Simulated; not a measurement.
The cell is an ordered 8-atom cell of TlSbS2 on the rocksalt lattice (I4_1/amd); cell and atoms were relaxed with r2SCAN. The symmetry is I4_1/amd (No. 141, tetragonal); a = 5.827 Å, c = 11.829 Å in the conventional setting, 25.10 Å³ an atom. Tl has 6 S at 2.92–3.19 Å; S has 3 Sb at 2.72–2.92 Å and 3 Tl at 2.92–3.19 Å; Sb has 6 S at 2.72–2.92 Å.

```cif
data_structure
_symmetry_space_group_name_H-M 'P 1'
_symmetry_Int_Tables_number 1
_cell_length_a 7.2080
_cell_length_b 7.2080
_cell_length_c 7.2080
_cell_angle_alpha 132.318
_cell_angle_beta 132.318
_cell_angle_gamma 69.727
_cell_volume 200.81
loop_
_atom_site_label
_atom_site_type_symbol
_atom_site_fract_x
_atom_site_fract_y
_atom_site_fract_z
_atom_site_occupancy
Tl1 Tl 0.75000 0.25000 0.50000 1
S1 S 0.48029 0.98029 0.50000 1
Tl2 Tl 0.00000 0.00000 0.00000 1
S2 S 0.73029 0.73029 0.00000 1
Sb1 Sb 0.25000 0.75000 0.50000 1
S3 S 0.01971 0.51971 0.50000 1
Sb2 Sb 0.50000 0.50000 0.00000 1
S4 S 0.26971 0.26971 0.00000 1
```

The questions ask for values computed with an electronic-structure code on this geometry. Note: simulated data, non-magnetic, for a generated structure that need not be the stable one.

Given (6×6×6 mesh): With r2SCAN the bands overlap by 0.18 eV (counted from 1, band 40 peaks at Γ–X (0.80 of the way from Γ) and band 41 bottoms out at P–N (0.20 of the way from P)): no gap.

**Question.** What does PBE give for the gap (6×6×6 mesh)?

**Answer.** PBE gives no gap: the lowest nominally empty band dips 0.17 eV below the top of the last filled one (its bottom at P–N (0.20 of the way from P), the top at Γ–X (0.80 of the way from Γ)), so the cell is a metal or semimetal at this level.

**Question.** Estimate the gap with PBE+SOC on 6×6×6.

**Answer.** With PBE+SOC the bands overlap by 0.18 eV (counted from 1, band 80 peaks at Γ–X (0.80 of the way from Γ) and band 81 bottoms out at X–P (0.67 of the way from X)): no gap. Spin-orbit coupling itself accounts for -0.01 eV.

**Question.** How does the gap change from r2SCAN to HSE06 (4×4×4)?

**Answer.** With HSE06 the bands overlap by 0.18 eV (counted from 1, band 40 peaks at Γ–X (0.80 of the way from Γ) and band 41 bottoms out at P–N (0.20 of the way from P)): no gap. (Only one starting filling was tried, which a hybrid may keep.)

**Question.** What do these levels agree on?

**Answer.** No level opens a gap.

Only the levels marked +SOC include spin-orbit coupling.

Where an edge lies off the special points, it is a point of the mesh or the k point where a search put PBE's edge or least direct gap, reused for the other functionals, whose own edges may lie a little apart.

Run times: 6 timed runs behind this (inputs of 8 atoms) needed 11 s to 1.9 min of wall time each (median 29 s), on 2 threads of AMD EPYC 7R13 (Zen 3), plus one NVIDIA H100 GPU for 2 of the runs. For example: PBE band structure, 11 s on 2 threads; r2SCAN single point, 15 s on 2 threads; PBE relaxation, 41 s on 2 threads; r2SCAN relaxation, 52 s on 2 threads; HSE06 single point, 1.9 min on one NVIDIA H100 GPU, with 2 threads. Each time covers all that its run computed. The hosts were shared, so the times are rough. The program was a development build.
